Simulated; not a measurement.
This guess for ScSi6P8 is about to be relaxed.

```cif
data_structure
_symmetry_space_group_name_H-M 'Fm-3m'
_symmetry_Int_Tables_number 225
_cell_length_a 10.3635
_cell_length_b 10.3635
_cell_length_c 10.3635
_cell_angle_alpha 90.000
_cell_angle_beta 90.000
_cell_angle_gamma 90.000
_cell_volume 1113.05
loop_
_atom_site_label
_atom_site_type_symbol
_atom_site_symmetry_multiplicity
_atom_site_Wyckoff_symbol
_atom_site_fract_x
_atom_site_fract_y
_atom_site_fract_z
_atom_site_occupancy
Sc1 Sc 4 b 0.50000 0.00000 0.00000 1
Si1 Si 24 d 0.25000 0.00000 0.75000 1
P1 P 32 f 0.14243 0.35757 0.64243 1
```

Level of theory: DFT PBE, scalar-relativistic, plane waves, PAW. Cutoff 420 eV, Gaussian smearing, Γ-centred meshes. Cell and atoms relax first on a coarse mesh and then on a finer one. In between, the cell is made exact in the group found at 0.06 Å. In metals the finer mesh still leaves noise of several meV/atom or more. The steps can't lower the symmetry of their start. Collinear spin is switched on along the way, since trial moments persisted in a coarse test.

A guess keeps its type if space group and coordination stay and the shape of the cell changes little (axis ratios within about 15 %, angles within 6°); the volume may change.

Question: Will the relaxed cell still be of the starting type?

Answer: It keeps its type. The symmetry stays Fm-3m (No. 225). The volume per atom grows by 13.2 %, from 18.6 to 21.0 Å³. The shortest distance goes from 2.16 Å (Si–P) to 2.29 Å (Si–P). Counting neighbours within 15 % of an atom's shortest distance, the start has P 3, Sc 12, Si 4 and the end P 3, Sc 12, Si 4.

Energies over the elements count from the elements' standard structures at the same level, with no fitted energy shifts. The references include black phosphorus.

Question: At what energy does it end?

Answer: +0.58 eV/atom. The separate elements lie lower, so it is unstable against them.

The last run used collinear spin, a 6×6×6 mesh for its 15-atom cell and Gaussian smearing of 0.10 eV. The reference form of P is held partly by dispersion forces, which this level lacks. A structure relaxed within its symmetry needn't be a true minimum.

Wall times with 15 atoms in the input, where recorded: PBE single point (2 runs), 8.2 to 30 s each; PBE cell relaxation (2 runs), 41 s to 3.7 min each. They ran on one thread of AMD EPYC 7R43 (Zen 3). Launch command: `dft run input.yaml --threads 1 --pin off --max-ram 2560MiB --backend cpu --events-out ev --progress --plain --runs-dir out`. This isn't a like-for-like benchmark. The hosts were shared, so the times are rough. The program was a development build.
